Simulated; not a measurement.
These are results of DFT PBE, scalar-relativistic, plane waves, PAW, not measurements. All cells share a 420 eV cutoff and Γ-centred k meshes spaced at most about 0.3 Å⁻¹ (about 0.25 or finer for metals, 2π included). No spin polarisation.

These are static total energies at zero pressure.

Two forms of Ir2Ru3 were relaxed alike.

A.

```
CELL_PARAMETERS angstrom
2.73558 0.00000 0.00000
-1.36779 2.36908 0.00000
0.00000 0.00000 21.69182
ATOMIC_POSITIONS crystal
Ru 0.33333 0.66667 0.04829
Ru 0.33333 0.66667 0.25000
Ru 0.33333 0.66667 0.45171
Ru 0.66667 0.33333 0.54829
Ru 0.66667 0.33333 0.75000
Ru 0.66667 0.33333 0.95171
Ir 0.33333 0.66667 0.64957
Ir 0.33333 0.66667 0.85043
Ir 0.66667 0.33333 0.14957
Ir 0.66667 0.33333 0.35043
```

B.

```
CELL_PARAMETERS angstrom
2.73383 0.00000 0.00000
-1.36692 2.36757 0.00000
0.00000 0.00000 21.74291
ATOMIC_POSITIONS crystal
Ru 0.00000 0.00000 0.59876
Ru 0.00000 0.00000 0.00000
Ru 0.00000 0.00000 0.40124
Ru 0.33333 0.66667 0.69622
Ru 0.33333 0.66667 0.30378
Ru 0.33333 0.66667 0.50000
Ir 0.00000 0.00000 0.79622
Ir 0.00000 0.00000 0.20378
Ir 0.33333 0.66667 0.90062
Ir 0.33333 0.66667 0.09938
```

Question: Which placement of the atoms is lower in energy, and by how much?

Answer: A is lower, by 24 meV/atom. The two share one framework of sites and differ in which element sits where. A has Ru and Ir ordered on hcp sites, space group P6_3/mmc (No. 194), 14.1 Å³/atom and no gap on its mesh; B has Ru and Ir ordered on hcp sites, space group P-6m2 (No. 187), 14.1 Å³/atom and no gap. Counting all near atoms (those within 1.25 times the shortest distance at each site), A and B both have Ru 12, Ir 12. Both come from invented guesses. Shaken at random and relaxed again, A came back. Shaken at random and relaxed again, B came back. Checks on A: no imaginary mode at Γ (other wave vectors untested).

For metals, differences of a few meV/atom aren't resolved. These runs have no spin–orbit coupling, which can matter for Ir.
